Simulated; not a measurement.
Structures of Mg3B: which is lowest?

Plane-wave DFT with scalar-relativistic PAW potentials, cutoff 420 eV, Γ-centred meshes chosen by cell and gap, Gaussian smearing with energies taken to zero width. Every cell was relaxed (cell and atoms) in a run of its own, within the symmetry of its start. Functional: PBE.

Relaxed structures (starts from databases or built by putting these elements on another compound's sites):
A. Pm-3m, 4 atoms in the computed cell, a = 4.044 Å; sites (symmetry × multiplicity) Mg 4/mm.m × 3, B m-3m × 1; start: built
B. Fm-3m, 4 atoms in the computed cell, a = 6.447 Å; sites (symmetry × multiplicity) Mg -43m × 8 + m-3m × 4, B m-3m × 4; start: built
C. I4/mmm, 4 atoms in the computed cell, a = 4.097 Å, c = 8.070 Å; sites (symmetry × multiplicity) Mg -4m2 × 4 + 4/mmm × 2, B 4/mmm × 2; start: built

Q: Rank them by energy. Could pressure change the order?

A:
| structure | group | E − E(lowest) (meV/atom) | V (Å³/atom) | gap on mesh (eV) |
| --- | --- | --- | --- | --- |
| A | Pm-3m | 0.0 | 16.53 | 0.00 |
| C | I4/mmm | 49 | 16.94 | 0.00 |
| B | Fm-3m | 78 | 16.75 | 0.00 |

A is lowest, 49 meV/atom under C. The lowest is also the densest of these, so pressure wouldn't bring one of the others in at first order. Other structures may lie lower than all of these, and vibrations aren't counted.

Cost: 3 timed runs behind this (PBE cell relaxation; inputs of 4 atoms) took 5.2 to 65 s of wall time each, on one thread of Intel Xeon 6975P-C (Granite Rapids). Launch command: `dft run input.yaml --threads 1 --pin off --max-ram 2560MiB --backend cpu --events-out ev --progress --plain --runs-dir out`. The hosts were shared, and the program was a development build.
